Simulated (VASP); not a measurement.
# SiGe: equilibrium volume by level of theory

```xyz
4
Lattice="0.0000 2.7723 2.7723 2.7723 0.0000 2.7723 5.5445 5.5445 0.0000" Properties=species:S:1:pos:R:3 pbc="T T T"
Ge    0.0000    0.0000    0.0000
Ge    1.3861    1.3861    1.3861
Si    2.7723    2.7723    0.0000
Si    4.1584    4.1584    1.3861
```

The cell comes from a database or a generator and needn't be the stable form of this composition.

```tsv
rung	level	program and potentials	cutoff (eV)	k mesh	smearing	equilibrium volume (Å³/atom)	notes
LDA	LDA	VASP, LDA PAW files Ge_d, Si, 600 eV	600	12 × 12 × 12	gaussian 0.02	20.87	9 valence electrons an atom on average
GGA	PBE	VASP, PBE PAW files Ge_d, Si, 600 eV	600	12 × 12 × 12	gaussian 0.02	21.98	9 valence electrons an atom on average
GGA + dispersion	PBE+D3(BJ)	VASP, PBE PAW files Ge_d, Si, 600 eV	600	12 × 12 × 12	gaussian 0.02	21.36	9 valence electrons an atom on average
GGA	PBEsol	VASP, PBE PAW files Ge, Si, 580 eV	580	12 × 12 × 12	gaussian 0.02	21.50	potentials made for PBE; 4 valence electrons an atom on average
GGA	PBEsol	VASP, PBE PAW files Ge_d, Si, 600 eV	600	6 × 6 × 4	gaussian 0.02	21.31	potentials made for PBE; 9 valence electrons an atom on average
GGA	PBEsol	VASP, PBE PAW files Ge_d, Si, 600 eV	600	12 × 12 × 12	gaussian 0.02	21.32	potentials made for PBE; 9 valence electrons an atom on average
```

Task: relaxation of cell and atoms. All rows: no spin polarisation. Smearing widths are in eV. Meshes differ between rows, which moves values too. Meshes are those of the run's cell of 4 atoms unless a note names another. Relaxations start from the cell shown or near it and stop with a little pressure left. Runs on faulty files, with rough fits or with known faults for this quantity aren't shown. No row holds spin-orbit coupling.

By rung: LDA 20.87; GGA 21.31 to 21.98; GGA + dispersion 21.36 (Å³/atom).

The functional sets the equilibrium volume far more than the k mesh does. LDA gives the smallest cell, at 20.87 Å³/atom, and PBE the largest, at 21.98, in line with their usual overbinding and underbinding of covalent semiconductors. PBE's exchange enhancement grows strongly with the density gradient, which favours the more inhomogeneous density of a stretched lattice. PBEsol weakens that dependence and so shortens the bonds.

Adding D3 to PBE brings the volume to 21.36, close to PBEsol with the same Ge_d and Si files. The two probably arrive there by different routes, one through added pairwise attraction and the other through altered exchange and correlation. Their agreement is therefore no evidence that dispersion holds this covalent network together.

Within PBEsol, the potential with Ge 3d electrons in the valence gives 21.32 rather than 21.50. This suggests that the semicore shell's response matters, though other differences in how the potentials were constructed may contribute. The volumes alone don't establish whether this ordered arrangement is favoured over a random alloy.

Wall times with 4 atoms in the input: PBEsol cell relaxation (3 runs), 4.2 to 17 min each; LDA cell relaxation, 16 min; PBE+D3(BJ) cell relaxation, 18 min; PBE cell relaxation, 25 min. They ran on one MPI rank of Intel Xeon Platinum 8488C (Sapphire Rapids). Launch command: `mpirun -np 1 vasp_std > vasp.out`. Each time covers all that its run computed. The hosts were shared with other jobs, which can slow a run.
